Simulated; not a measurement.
The system is AgAu.

```
Ag Au
1.0
     2.91800    0.00000    0.00000
     0.00000    2.91800    0.00000
     0.00000    0.00000    4.18952
Ag Au
1 1
Direct
  0.00000 0.00000 0.00000
  0.50000 0.50000 0.50000
```

The cell was built by a generator and needn't be a form met in nature.

Base run:

- Program: an electronic-structure code
- Functional: PBE
- Potentials or basis: built-in PAW
- Cutoff: 420 eV
- Density cutoff: 1680 eV
- k mesh: 9 × 9 × 6
- Occupations: fermi-dirac, width 0.05 eV
- Spin: no spin polarisation

Its results: band gap on the k mesh none (metal or under the smearing width); pressure 0.0 GPa.

The run is repeated on the same cell with these changes: functional from PBE to r2SCAN; cutoff from 420 eV to 500 eV; density cutoff from 1680 eV to 2000 eV. What comes out?

Band gap on the k mesh none (metal or under the smearing width); pressure -3.2 GPa.

Caveats: the PAW data sets come from PBE, with cores solved anew for the run's functional, which leaves a small shift of forces and pressure (some runs).

Not every run made on this cell is shown here.

Wall time of the runs with 2 atoms in the input: PBE single point, 1.9 s on one thread of Intel Xeon at 2.3 GHz; r2SCAN band structure, 7.5 s on 2 threads of Intel Xeon Platinum 8259CL (Skylake/Cascade Lake). This isn't a like-for-like benchmark. The hosts were shared with other jobs. The program was a development build.
